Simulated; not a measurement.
A relaxation of cell and atoms of GaB3Sb4 as one 8-atom ordering (P-4m2) on the zincblende lattice with the program, at the level PBE. The starting cell was estimated from covalent radii.

```yaml
crystal:
  lattice:
    - [3.7867886679, 0.0, 0.0]
    - [0.0, 3.7867886679, 0.0]
    - [0.0, 0.0, 10.7106557838]
  atoms:
    - { symbol: B, position: [0.0, 0.0, 0.75] }
    - { symbol: Sb, position: [0.0, 0.5, 0.875] }
    - { symbol: B, position: [0.5, 0.5, 0.0] }
    - { symbol: Sb, position: [0.5, 0.0, 0.125] }
    - { symbol: B, position: [0.0, 0.0, 0.25] }
    - { symbol: Sb, position: [0.0, 0.5, 0.375] }
    - { symbol: Ga, position: [0.5, 0.5, 0.5] }
    - { symbol: Sb, position: [0.5, 0.0, 0.625] }
kpoints:
  mp_grid: { grid: [6, 6, 2] }
hamiltonian:
  xc: pbe
scf:
  occupations: { method: fermi_dirac, width: 0.02 }
relax:
  f_tol: 0.005
  cell: {}
```

The trajectory has 7 recorded frames, each with positions in Å and forces in eV/Å. The last, and any step after a large change of cell, is solved on a basis re-selected at its cell; pressure is positive in compression.

Step 1: energy 0.0 meV/atom from step 1, largest force component 4.732 eV/Å, pressure +11.06 GPa
```xyz
8
Lattice="3.7868 0.0000 0.0000 0.0000 3.7868 0.0000 0.0000 0.0000 10.7107" Properties=species:S:1:pos:R:3:forces:R:3 pbc="T T T"
B     0.0000    0.0000    8.0330    0.0000    0.0000    0.2264
Sb    0.0000    1.8934    9.3718    0.0000    0.0000    0.0475
B     1.8934    1.8934    0.0000    0.0000    0.0000    0.0000
Sb    1.8934    0.0000    1.3388    0.0000    0.0000   -0.0475
B     0.0000    0.0000    2.6777    0.0000    0.0000   -0.2264
Sb    0.0000    1.8934    4.0165    0.0000    0.0000   -4.7315
Ga    1.8934    1.8934    5.3553    0.0000    0.0000    0.0000
Sb    1.8934    0.0000    6.6942    0.0000    0.0000    4.7315
```

Step 2: energy -179.3 meV/atom from step 1, largest force component 0.860 eV/Å, pressure +3.68 GPa
```xyz
8
Lattice="3.8510 0.0000 0.0000 0.0000 3.8510 0.0000 0.0000 0.0000 10.8510" Properties=species:S:1:pos:R:3:forces:R:3 pbc="T T T"
B     0.0000    0.0000    8.1985    0.0000    0.0000    0.6789
Sb    0.0000    1.9255    9.5108    0.0000    0.0000    0.4926
B     1.9255    1.9255    0.0000    0.0000    0.0000    0.0000
Sb    1.9255    0.0000    1.3402    0.0000    0.0000   -0.4926
B     0.0000    0.0000    2.6525    0.0000    0.0000   -0.6789
Sb    0.0000    1.9255    3.8717    0.0000    0.0000   -0.8604
Ga    1.9255    1.9255    5.4255    0.0000    0.0000    0.0000
Sb    1.9255    0.0000    6.9793    0.0000    0.0000    0.8604
```

**Question.** Estimate where the relaxation ends.

**Answer.**
Step 3: energy -211.8 meV/atom from step 1, largest force component 0.737 eV/Å, pressure +1.04 GPa
```xyz
8
Lattice="3.8273 0.0000 0.0000 0.0000 3.8273 0.0000 0.0000 0.0000 11.2462" Properties=species:S:1:pos:R:3:forces:R:3 pbc="T T T"
B     0.0000    0.0000    8.6524    0.0000    0.0000    0.0691
Sb    0.0000    1.9137    9.9856    0.0000    0.0000   -0.7365
B     1.9137    1.9137    0.0000    0.0000    0.0000    0.0000
Sb    1.9137    0.0000    1.2605    0.0000    0.0000    0.7365
B     0.0000    0.0000    2.5938    0.0000    0.0000   -0.0691
Sb    0.0000    1.9137    3.9100    0.0000    0.0000   -0.3880
Ga    1.9137    1.9137    5.6231    0.0000    0.0000    0.0000
Sb    1.9137    0.0000    7.3361    0.0000    0.0000    0.3880
```

Step 4: energy -218.2 meV/atom from step 1, largest force component 0.083 eV/Å, pressure +0.11 GPa
```xyz
8
Lattice="3.8646 0.0000 0.0000 0.0000 3.8646 0.0000 0.0000 0.0000 11.1499" Properties=species:S:1:pos:R:3:forces:R:3 pbc="T T T"
B     0.0000    0.0000    8.5814    0.0000    0.0000   -0.0133
Sb    0.0000    1.9323    9.8639    0.0000    0.0000    0.0099
B     1.9323    1.9323    0.0000    0.0000    0.0000    0.0000
Sb    1.9323    0.0000    1.2860    0.0000    0.0000   -0.0099
B     0.0000    0.0000    2.5685    0.0000    0.0000    0.0133
Sb    0.0000    1.9323    3.8496    0.0000    0.0000    0.0830
Ga    1.9323    1.9323    5.5750    0.0000    0.0000    0.0000
Sb    1.9323    0.0000    7.3003    0.0000    0.0000   -0.0830
```

Step 5: energy -218.3 meV/atom from step 1, largest force component 0.011 eV/Å, pressure +0.02 GPa
```xyz
8
Lattice="3.8666 0.0000 0.0000 0.0000 3.8666 0.0000 0.0000 0.0000 11.1522" Properties=species:S:1:pos:R:3:forces:R:3 pbc="T T T"
B     0.0000    0.0000    8.5774    0.0000    0.0000   -0.0077
Sb    0.0000    1.9333    9.8635    0.0000    0.0000    0.0010
B     1.9333    1.9333    0.0000    0.0000    0.0000    0.0000
Sb    1.9333    0.0000    1.2887    0.0000    0.0000   -0.0010
B     0.0000    0.0000    2.5749    0.0000    0.0000    0.0077
Sb    0.0000    1.9333    3.8596    0.0000    0.0000   -0.0109
Ga    1.9333    1.9333    5.5761    0.0000    0.0000    0.0000
Sb    1.9333    0.0000    7.2926    0.0000    0.0000    0.0109
```

Step 6: energy -218.3 meV/atom from step 1, largest force component 0.001 eV/Å, pressure 0.00 GPa
```xyz
8
Lattice="3.8653 0.0000 0.0000 0.0000 3.8653 0.0000 0.0000 0.0000 11.1620" Properties=species:S:1:pos:R:3:forces:R:3 pbc="T T T"
B     0.0000    0.0000    8.5846    0.0000    0.0000   -0.0005
Sb    0.0000    1.9326    9.8722    0.0000    0.0000   -0.0003
B     1.9326    1.9326    0.0000    0.0000    0.0000    0.0000
Sb    1.9326    0.0000    1.2898    0.0000    0.0000    0.0003
B     0.0000    0.0000    2.5774    0.0000    0.0000    0.0005
Sb    0.0000    1.9326    3.8622    0.0000    0.0000    0.0010
Ga    1.9326    1.9326    5.5810    0.0000    0.0000    0.0000
Sb    1.9326    0.0000    7.2998    0.0000    0.0000   -0.0010
```

Step 7: energy -219.2 meV/atom from step 1, largest force component 0.001 eV/Å, pressure +0.02 GPa
```xyz
8
Lattice="3.8653 0.0000 0.0000 0.0000 3.8653 0.0000 0.0000 0.0000 11.1620" Properties=species:S:1:pos:R:3:forces:R:3 pbc="T T T"
B     0.0000    0.0000    8.5846    0.0000    0.0000   -0.0007
Sb    0.0000    1.9326    9.8722    0.0000    0.0000   -0.0002
B     1.9326    1.9326    0.0000    0.0000    0.0000    0.0000
Sb    1.9326    0.0000    1.2898    0.0000    0.0000    0.0002
B     0.0000    0.0000    2.5774    0.0000    0.0000    0.0007
Sb    0.0000    1.9326    3.8622    0.0000    0.0000    0.0009
Ga    1.9326    1.9326    5.5810    0.0000    0.0000    0.0000
Sb    1.9326    0.0000    7.2998    0.0000    0.0000   -0.0009
```

The walk took 6 steps, besides SCFs solved again on a fresh basis, and changed the volume by +8.6 %. The last SCF, on a fresh basis, lies 219 meV an atom below the first. Final cell: the symmetry is P-4m2 (No. 115, tetragonal); a = 3.865 Å, c = 11.162 Å in the conventional setting, 20.85 Å³ an atom. Around B lie 4 Sb at 2.32 Å; around Sb lie 4 B at 2.32 Å; around Sb lie 2 B at 2.32 Å and 2 Ga at 2.59 Å; around Ga lie 4 Sb at 2.59 Å.

Command: `dft run input.yaml --threads 4 --pin off --max-ram 6451MiB --backend cpu --events-out ev --progress --plain --runs-dir out`. Wall time 24 s on 4 threads of Arm Neoverse V2, on a shared host; peak host memory 0.53 GiB.

No spin polarisation and no zero-point or thermal motion; the cell was built from a prototype and may be hypothetical.
